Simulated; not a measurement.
# Equation of state of zirconium, fcc

Computed with DFT, PBEsol, plane waves (420 eV) with PAW, scalar-relativistic. (PAW data from PBE, frozen cores regenerated.)

The cell is scaled uniformly from the relaxed one, with fractional coordinates and shape fixed. Energies are extrapolated to zero smearing, pressures are those at the given smearing. Magnetic state: spin not included.

```csv
V (Å³/atom),E − E₀ (meV/atom),P (GPa)
19.569,114.5,15.28
20.458,47.9,9.39
21.348,11.2,4.42
22.237,0.0,0.22
23.127,10.2,-3.32
24.016,38.5,-6.31
24.906,82.1,-8.83
```

**Question.** Fit a third-order Birch-Murnaghan equation.

**Answer.** V₀ = 22.23 Å³/atom, B₀ = 96 GPa, B₀′ = 3.2.

Cost: 7 timed runs behind this (PBEsol equation of state) took 0.66 to 0.97 s of wall time each (median 0.7 s), on 2 threads (processor not recorded). The program was a development build.
